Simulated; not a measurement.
## Phonon spectrum of LaNiBN

Computed with DFT PBE, scalar-relativistic, plane waves, PAW. Settings: 420 eV plane-wave cutoff, Γ-centred 8×8×4 mesh, Gaussian smearing of 0.10 eV. No spin polarisation. Phonons by linear response, acoustic sum rule imposed.

The cell, relaxed at this level:
```
La Ni B N
1.0
     3.75842    0.00000    0.00000
     0.00000    3.75842    0.00000
     0.00000    0.00000    7.41901
La Ni B N
2 2 2 2
Cartesian
  0.0000 1.8792 2.3965
  1.8792 0.0000 5.0225
  0.0000 0.0000 0.0000
  1.8792 1.8792 0.0000
  0.0000 1.8792 6.3774
  1.8792 0.0000 1.0416
  0.0000 1.8792 4.9300
  1.8792 0.0000 2.4890
```

It was reached by relaxing an invented guess, and it needn't be the stable form of this composition. In a metal, frequencies and elastic constants depend on the k mesh and the smearing, soft modes and shear constants most. The q mesh is coarse, so values between its points are rough.

Force constants from linear response on a 2×2×1 q mesh.

Question: Is the structure dynamically stable on the q mesh?

Answer: Yes, on this mesh: no mode is imaginary.

Question: Give the frequencies (cm⁻¹) at the zone-boundary points of high symmetry (interpolated where a point lies off the q mesh).

Answer:
```
point                  q                                                                                      frequencies
    X  0.000 0.500 0.000  107 107 115 115 145 145 168 168 171 171 196 196 324 324 350 350 382 382 432 432 442 442 983 983
    M  0.500 0.500 0.000  125 125 130 130 157 157 159 159 165 165 216 216 319 319 325 325 360 360 411 411 469 469 978 978
    Z  0.000 0.000 0.500     73 73 74 74 102 112 146 146 177 192 214 214 292 324 324 334 334 392 392 407 470 470 983 1000
    R  0.000 0.500 0.500  109 109 113 113 148 148 167 167 170 170 196 196 334 334 350 350 377 377 429 429 442 442 983 983
    A  0.500 0.500 0.500  124 124 127 127 148 148 165 165 175 175 218 218 299 299 339 339 359 359 414 414 468 468 978 978
```

The PBE phonon run behind this took 10 min of wall time on 3 threads of Arm Neoverse V1, with a peak memory of 1.4 GiB. Command: `dft run input.yaml --threads 3 --pin off --max-ram 7680MiB --backend cpu --events-out ev --progress --plain --runs-dir out`. The host was shared with other jobs. The program was a development build.
